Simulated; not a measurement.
## Run, CaGaSiH

The input, for the program (plane waves, PAW):

```yaml
crystal:
  lattice:
    - [4.047986, 0.027239, -0.026421]
    - [-2.000403, 3.558041, 0.003182]
    - [-0.030759, -0.013481, 4.822802]
  atoms:
    - { symbol: H, position: [0.660675, 0.315151, 0.92998], spin: 0.25 }
    - { symbol: Si, position: [0.336364, 0.678441, 0.427782], spin: 0.25 }
    - { symbol: Ga, position: [0.651069, 0.323765, 0.562738], spin: 0.25 }
    - { symbol: Ca, position: [0.982234, 0.975097, 0.993425], spin: 0.25 }
kpoints:
  mp_grid: { grid: [5, 5, 4], shift: [0.0, 0.5, 0.5] }
magnetization:
  spin_polarized: true
scf:
  occupations: { method: fermi_dirac, width: 0.0594 }
  lower_state_search: "off"
  max_iter: 200
hamiltonian:
  pseudopotentials: { kind: paw }
  xc: r2scan
basis:
  ecutwfc: 500
  fft_grid_basis: typed
total_charge: -1.0
output:
  forces: true
  stress: true
  eigenvalues: true
  bader: true
  populations: true
  elf: true
  write_potential: true
  volumetric_format: npy
  dos:
    e_range: [-12, 8]
    de: 0.05
    projected: { site_lists: { Ca: [Ca], Ga: [Ga], H: [H], Si: [Si] } }
checkpoint:
  read: saved_state
```

The run starts from an earlier solution of this cell. The state carries no moments; the state need not be the lowest.

Excerpt of what it printed:

```
Pseudopotentials: kind: paw
Pseudopotential: H, paw, valence charge 1, recommended cutoff 500 eV (meta_gga), H.paw
Pseudopotential: Si, paw, valence charge 4, recommended cutoff 500 eV (meta_gga), Si.paw
Pseudopotential: Ga, paw, valence charge 13, recommended cutoff 500 eV (meta_gga), Ga.paw
Pseudopotential: Ca, paw, valence charge 10, recommended cutoff 500 eV (meta_gga), Ca.paw
Functional definition: r2SCAN
  exchange = r2scan_x(k0 = k0, k1 = k1, a1 = a1)
  correlation = r2scan_c
Crystal: 4 atoms, lattice volume = 69.722 Å³
Basis set: ecut = 500 eV, 1793 PW (Γ), exchange–correlation on 120×120×144 points (64 copies of the dense FFT grid, shifted against one another)
Bands: 19, of which v1, the nominal top of the filled ones, is band 15 counted from 1 (14 counted from 0)
Symmetry: 1 space group operations
Space group: P1 (ITA 1), of the structure as read, at distance tolerance 4.1e-5 Å
Magnetic group: BNS 1.1 (UNI 1), of the structure as read, at distance tolerance 4.1e-5 Å
k-points: 50 of 100 (time reversal used)
Initial density: read from a saved state, or passed on in memory by an earlier SCF of this step, an earlier step, the calling program or the single point that the run made first
Starting moments: Σ|m| = 1 μB on 4 of 4 sites; this step starts from the density that it was given
Functional: x = r2scan, c = r2scan; τ floored in thin density (d = 2e-4 eV/Å³)
Magnetization:  0.0000 μB (14.5000 up, 14.5000 down)
Absolute magnetization: 0.0000 μB (∫|ρ↑−ρ↓|, with the PAW one-centre terms)
Spin contamination: 0.0000 ħ² per cell (⟨S²⟩ above its minimum at these occupations)
Per-site moments (μB) at R_I (Å): [(-5.287e-7, 0.7309), (-3.931e-6, 0.9865), (-5.235e-7, 0.7309), (-2.186e-6, 0.9633)]
Free energy (F): -6259.7298 eV
Harris-Foulkes:  -6259.7298 eV  (|F-HF|=1.61e-10)
Internal energy: -6259.7023 eV  (E = F + TS)
E sigma→0 (E₀):  -6259.7160 eV
Entropy (-TS):   -0.0275 eV (-6.865 meV/atom)
Fermi energy:    9.2232 eV
--- Per-component energies (eV) ---
  E_band       = -201.6212
  E_kinetic    = 460.5268
  E_local      = -2911.6402  (includes V_loc(G=0)·N_el)
  E_nonlocal   = 516.3990
  E_hartree    = 1264.9216
  E_xc         = -269.6726
  E_vxc        = -330.1364  (∫ρ·V_xc dr)
  E_paw        = -3385.3198  (= ΣΔE_a)
  E_vpaw       = -484.7651  (= ΣTr[D̂ρ^β])
  E_aug_tail   = -0.0005  (compensation charges beyond the density's cutoff)
  E_vtau       = 18.1519  (kinetic-family band-sum trace: ∫τ·v_τ [+ j·A + Jᵃ·Aᵃ] dr)
  E_ewald      = -1933.9664
  E_core_change = -0.9502  (= ΣΔE_core)
  E_smearing   = -0.0275  (= −TS)
  E_deformation_potential = -14.5931  (in the stress; not in F)
--- Forces (eV/Å), atoms counted from 1 ---
  atom   1  H     -0.0687     0.0860     0.4746
  atom   2  Si    -0.2795    -0.5541     0.1618
  atom   3  Ga     0.3381     0.4255    -0.7450
  atom   4  Ca     0.0102     0.0427     0.1086
--- Stress (GPa, compression-positive) ---
       -9.9572      -0.2850       0.7567
       -0.2850     -11.9625       0.6443
        0.7567       0.6443      -8.3856
  P = ⅓ Tr σ = -10.1018 GPa (-101.018 kbar)
--- Löwdin populations: 4 sites ---
  site symbol       q [e]    m [muB]
     0      H      1.3804     0.0000
     1     Si      4.8179     0.0000
     2     Ga     13.8666     0.0000
     3     Ca      8.3036     0.0000
  spilling = 0.0218 (of n_electrons = 29.0000)
--- Bader charges: 4 sites ---
  site symbol  charge [e]  shift [e]    m [muB]
     0      H     -0.6879     0.0007     0.0000
     1     Si     -1.2604     0.0034     0.0000
     2     Ga     -0.2665     0.0028     0.0000
     3     Ca      1.2149     0.0001     0.0000
```

Origin: a cell with some sites substituted, so it need not be a known compound. Caveats: the k mesh is coarse if the cell is a metal; charged cell with a uniform background.

The run behind this (4 atoms in its input) needed 2 min of wall time on one thread (processor not recorded). The program was a development build.
